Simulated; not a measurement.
## Calculated with an electronic-structure code: Mg, settings compared

input.yaml:

```yaml
crystal:
  lattice:
    - [0.0, 2.085328, 2.085328]
    - [2.085328, 0.0, 2.085328]
    - [2.085328, 2.085328, 0.0]
  atoms:
    - { symbol: Mg, position: [0.0, 0.0, 0.0] }
  symmetry: { tolerance: 0.0003 }
kpoints:
  mp_grid: { grid: [7, 7, 7], shift: [0, 0, 0] }
magnetization:
  spin_polarized: false
scf:
  occupations: { method: methfessel_paxton, width: 0.0166 }
hamiltonian:
  pseudopotentials: { kind: paw }
  xc: r2scan
basis:
  ecutwfc: 500
output:
  forces: true
  stress: true
  eigenvalues: true
```

Run with:

```bash
dft run input.yaml --threads 1 --pin off --max-ram 2560MiB --backend cpu --events-out ev --progress --plain --runs-dir out
```

Origin of the cell: a known structure type with other elements, at an estimated volume, so it need not be a known compound.

Output of this run (shortened):

```
Pseudopotentials: kind: paw
Pseudopotential: Mg, paw, valence charge 10, recommended cutoff 500 eV (meta_gga), Mg.paw
Functional definition: r2SCAN
  exchange = r2scan_x(k0 = k0, k1 = k1, a1 = a1)
  correlation = r2scan_c
Crystal: 1 atoms, lattice volume = 18.136 Å³
Basis set: ecut = 500 eV, 459 PW (Γ), exchange–correlation on 96×96×96 points (64 copies of the dense FFT grid, shifted against one another)
Bands: 9, of which v1, the nominal top of the filled ones, is band 5 counted from 1 (4 counted from 0)
Symmetry: 48 space group operations
Space group: Fm-3m (ITA 225), of the structure as read, at distance tolerance 7.9e-4 Å
k-points: 20 of 343
[… 3 lines left out …]
Initial density: superposition of atomic densities (neutral atoms: chi_scale 0, normalization atom), corrected by the library's trained network
Functional: x = r2scan, c = r2scan; τ floored in thin density (d = 2e-4 eV/Å³)
SCF iter   1: F=—  HF=-1926.246009 eV  Δρ=7.87e-3  dr2=3.46e-3  dr2_τ=7.97e-4
SCF iter   2: F=—  HF=-1926.249723 eV  S|Δr|=    0.00e0  Δρ=2.48e-3  dr2=4.16e-4  dr2_τ=1.90e-5  defer=1
SCF iter   3: F=—  HF=-1926.249934 eV  S|Δr|=    0.00e0  Δρ=4.88e-4  dr2=2.73e-5  dr2_τ=8.89e-7  defer=1
SCF iter   4: F=—  HF=-1926.249951 eV  S|Δr|=    0.00e0  Δρ=3.23e-5  dr2=1.44e-7  dr2_τ=4.39e-9  defer=1
SCF iter   5: F=-1926.249951 eV  HF=-1926.249951 eV  S|Δr|=    0.00e0  Δρ=5.14e-6  dr2=2.53e-9  dr2_τ=2.71e-10
SCF 1 converged in 5 iterations: F = -1926.249951 eV  dr2 = 2.53e-9
SCF converged after 5 iterations
Stability not checked: this state was not tested for a lower state beside it, because cold or Methfessel-Paxton smearing, or corrected tetrahedra, fill the levels in a way that the test cannot read (fill_not_monotonic; […]
Free energy (F): -1926.249951 eV
Harris-Foulkes:  -1926.249951 eV  (|F-HF|=3.39e-9)
Internal energy: -1926.249951 eV  (E = F + TS)
E sigma→0 (E₀):  -1926.249951 eV
Fermi energy:    7.923959 eV
--- Per-component energies (eV) ---
  E_band       = -348.275359
  E_kinetic    = 76.086895
  E_local      = -1526.352214  (includes V_loc(G=0)·N_el)
  E_nonlocal   = 95.983857
  E_hartree    = 542.515870
  E_xc         = -27.434334
  E_vxc        = -39.766103  (∫ρ·V_xc dr)
  E_paw        = -295.536957  (= ΣΔE_a)
  E_vpaw       = -41.800635  (= ΣTr[D̂ρ^β])
  E_aug_tail   = -0.000001  (compensation charges beyond the density's cutoff)
  E_vtau       = 2.540241  (kinetic-family band-sum trace: ∫τ·v_τ [+ j·A + Jᵃ·Aᵃ] dr)
  E_ewald      = -791.486860
  E_core_change = -0.026208  (= ΣΔE_core)
  E_smearing   = 0.000000  (= −TS)
  Σ components = -1926.249951   (vs F -1926.249951, Δ=0.00e0)
--- Forces (eV/Å), atoms counted from 1 ---
  atom   1  Mg     0.000000    -0.000000    -0.000000
  max |Σ_I F_I| component: 0.0 eV/Å
--- Stress (GPa, compression-positive) ---
       13.640606       0.000000      -0.000000
        0.000000      13.640606       0.000000
        0.000000       0.000000      13.640606
  P = ⅓ Tr σ = 13.6406 GPa (136.406 kbar)
```

The same input was run again with these changes:

1. `accuracy` default → low
2. `accuracy` default → medium
3. `kpoints.mp_grid.shift` [0, 0, 0] → [0.5, 0.5, 0.5]; `hamiltonian.xc` r2scan → lda
4. `magnetization` { spin_polarized: false } → default; `crystal.atoms[0].spin` default → 2.0; `scf.max_iter` default → 50; typed moments: Mg1 2

```csv
run,end,SCF iterations,P (GPa),max force component (eV/Å),moment (μB),ΔE(σ→0) (meV/atom)
base,converged,5,13.64,0.000,–,0
1,converged,5,13.64,0.000,–,0.07
2,converged,5,13.64,0.000,–,0.00
3,converged,5,10.62,0.000,–,–
4,input refused,0,–,–,–,–
```

Energies are compared only where functional, datasets, charge and starting cell are the same.

Caveats of the base run: the k mesh is coarse if the cell is a metal.

Run 3: the k mesh keeps only part of the crystal's symmetry.

The base run took 0.84 s of wall time on 1 CPU thread(s) of a shared host, from the program's own first density.
